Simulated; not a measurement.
Level of theory: DFT, r²SCAN, scalar-relativistic, no spin polarisation; plane waves to 500 eV with PAW datasets, 10×10×8 k-mesh, Gaussian smearing of 0.05 eV; PAW files: the program's generated set soft_2.

A crystal of composition XSb, relaxed at this level of theory, gives this pattern between 10° and 80°.

Cu Kα1 powder pattern (kinematic, no thermal factors).
```
2θ (°)  relative intensity
 21.43                   5
 24.05                  43
 32.43                 100
 42.31                  32
 43.67                  10
 47.90                   4
 49.25                   7
 50.47                  12
 54.30                  24
 62.42                  20
 66.91                   5
 67.91                   5
 71.15                  22
 73.10                  10
 77.37                   6
```

Problem. Which lattice and cell does the pattern come from?

Solution. Hexagonal, space group P-6m2 (No. 187), a = 4.269 Å, b = 4.269 Å, c = 4.142 Å, α = 90.00°, β = 90.00°, γ = 120.00°. The line positions fix the lattice at most, not the space group, and lines under 1 % of the strongest aren't listed; this is the group of the computed cell.

A compound XSb has these computed properties.

- Band gap: zero (metallic)
- Density of states at the Fermi level: 1.4 states/(eV·atom)
- Bader charges: X 1.50; Sb -1.50 e
- f electrons (orthogonalised atomic orbitals): X 0.43
- Formation energy from the elements (0 K, uncorrected): -0.91 eV/atom
- Bulk modulus (Birch–Murnaghan): 73 GPa
- Pressure derivative B0′: 3.8

Sites: X on 1a, Sb on 1f.

Problem. Which element is X?
A. Pa
B. Th
C. Ac
D. Ra

Solution. B. X is Th, so the compound is ThSb.

This is a trial structure; measured cells of the compound in the Crystallography Open Database are in space group Fm-3m (rock salt).

These numbers lack spin–orbit coupling. The cell is a metal with an odd number of electrons, and spin polarisation wasn't tried.

Wall time of the runs with 2 atoms in the input, where recorded: r2SCAN fixed-volume relaxation (5 runs), 29 to 37 s each; r2SCAN single point, 43 s. They ran on 2 threads of Arm Neoverse V2. Launch command: `dft run input.yaml --threads 2 --pin off --max-ram 3072MiB --backend cpu --events-out ev --progress --plain --runs-dir out`. This isn't a like-for-like benchmark. The hosts were shared, and the program was a development build.
